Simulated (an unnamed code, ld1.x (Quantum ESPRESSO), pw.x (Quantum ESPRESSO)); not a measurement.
## Equation-of-state test of one TM potential (Al)

ld1.x (Quantum ESPRESSO) 7.5 input, shortened:

```
&input
   title='Al', zed=13., rel=1, dft='PBE', iswitch=3,
   config='[Ne] 3s2 3p1 3d-2'
 /
 &inputp
   pseudotype=2, tm=.true., lloc=-2, rcloc=1.60,
   nlcc=.true., new_core_ps=.true.
 /
3
3S  1  0   2.00   0.00  1.90  1.90  0.0
3P  2  1   1.00   0.00  2.60  2.60  0.0
3D  3  2  -2.00  -0.20  2.65  2.65  0.0
 &test
   configts(1)='3s2 3p1'
 /
```

Atomic tests: cutoffs needed: 10 Ry and 30 Ry (the cutoffs (Ry, on a coarse ladder) from which the occupation-weighted sum of valence levels, in a spherical-Bessel basis at the reference potential, stays within 10 and 1 mRy of its value at 400 Ry); ghost test: no extra level below or beside the all-electron valence levels (s, p, d, f tested) (spherical-Bessel basis up to 400 Ry, 20 bohr box); largest excitation error: +17 meV (all-electron minus pseudo) for 3s1 3p0, out of 7 test configurations.

Crystal test: bcc Al in pw.x 7.5, no spin, 14³ k-points, Fermi–Dirac smearing 0.01 Ry, cutoffs 50/200 Ry. The reference is all-electron LAPW (unnamed code) with the same functional, mesh and smearing; V0 and B0 come from Birch–Murnaghan fits to the pressures at five volumes. Errors are pseudo minus all-electron; Δ is the rms difference of the E(V) curves that follow from these fits, minima aligned, over ±6 % about the mean V0. Mesh and smearing are coarse, so the numbers serve the comparison and aren't converged zero-temperature values; the lattice is a test structure that the element need not adopt.

All-electron: a0 = 3.237 Å (V0 = 16.96 Å³/atom), B0 = 68.4 GPa.

How far does the potential miss the all-electron equation of state?

mean pressure error (GPa): -0.65; a0 (Å): 3.227; a0 error (%): -0.31; B0 error (%): +0.5; Δ (meV/atom): 2.4.

```json
{"V (Å³/atom)": "16.098", "P all-electron (GPa)": "4.02", "P pseudo (GPa)": "3.24"}
{"V (Å³/atom)": "16.521", "P all-electron (GPa)": "1.91", "P pseudo (GPa)": "1.21"}
{"V (Å³/atom)": "16.945", "P all-electron (GPa)": "0.07", "P pseudo (GPa)": "-0.57"}
{"V (Å³/atom)": "17.369", "P all-electron (GPa)": "-1.53", "P pseudo (GPa)": "-2.12"}
{"V (Å³/atom)": "17.792", "P all-electron (GPa)": "-2.94", "P pseudo (GPa)": "-3.47"}
```

At the middle volume, how do free energy and pressure move when the wave cutoff is lowered (ecutrho kept at four times it)?

```
cutoff (Ry)  shift of F (meV/atom)  shift of P (GPa)
         22                  +14.9             -0.27
         30                   +2.2             -0.18
         40                   +0.4             +0.01
```

Input at the middle volume:

```
&control
  calculation='scf', prefix='x', pseudo_dir='./', outdir='./tmp', tstress=.true., disk_io='none'
/
&system
  ibrav=0, nat=1, ntyp=1, ecutwfc=50, ecutrho=200, nbnd=8,
  occupations='smearing', smearing='fd', degauss=0.01
/
&electrons
  conv_thr=1e-09, mixing_beta=0.4, electron_maxstep=70
/
ATOMIC_SPECIES
Al 1.0 Al.UPF
CELL_PARAMETERS angstrom
  -1.61805716 1.61805716 1.61805716
  1.61805716 -1.61805716 1.61805716
  1.61805716 1.61805716 -1.61805716
ATOMIC_POSITIONS crystal
Al 0.0000 0.0000 0.0000
K_POINTS automatic
14 14 14 0 0 0
```

```bash
pw.x < Al.scf.in > Al.scf.out
```

Lines of the output:

```
Message from routine setup:
     using ibrav=0 with symmetry is DISCOURAGED, use correct ibrav instead
     lattice parameter (alat)  =       5.2961  a.u.
     unit-cell volume          =     114.3505 (a.u.)^3
     number of electrons       =         3.00
     number of Kohn-Sham states=            8
     kinetic-energy cutoff     =      50.0000  Ry
     charge density cutoff     =     200.0000  Ry
     scf convergence threshold =      1.0E-09
     Exchange-correlation= PBE
     number of k points=   104  Fermi-Dirac smearing, width (Ry)=  0.0100
     iteration #  1     ecut=    50.00 Ry     beta= 0.40
     total energy              =      -9.37524296 Ry
     estimated scf accuracy    <       0.00595868 Ry
     iteration #  2     ecut=    50.00 Ry     beta= 0.40
     total energy              =      -9.37440876 Ry
     estimated scf accuracy    <       0.00187635 Ry
     iteration #  3     ecut=    50.00 Ry     beta= 0.40
     total energy              =      -9.37449026 Ry
     estimated scf accuracy    <       0.00000122 Ry
     iteration #  4     ecut=    50.00 Ry     beta= 0.40
     total energy              =      -9.37449077 Ry
     estimated scf accuracy    <       0.00000010 Ry
     iteration #  5     ecut=    50.00 Ry     beta= 0.40
     total energy              =      -9.37449077 Ry
     estimated scf accuracy    <       0.00000001 Ry
     iteration #  6     ecut=    50.00 Ry     beta= 0.40
     the Fermi energy is     7.6422 ev
!    total energy              =      -9.37449077 Ry
     estimated scf accuracy    <          1.5E-10 Ry
     smearing contrib. (-TS)   =      -0.00173689 Ry
     The total energy is F=E-TS. E is the sum of the following terms:
     one-electron contribution =       2.89833552 Ry
     hartree contribution      =       0.00490053 Ry
     xc contribution           =      -6.92012389 Ry
     ewald contribution        =      -5.35586604 Ry
     convergence has been achieved in   6 iterations
          total   stress  (Ry/bohr**3)                   (kbar)     P=       -5.66
     Message from routine punch:
     Nothing written, as per user request (disk_io='none')
```

The run at the middle volume (104 k-points, 6 iterations) took about 4.7 s on one core of a shared host (Intel(R) Xeon(R) Platinum 8488C, 192 threads, 1488 GiB, load 62).
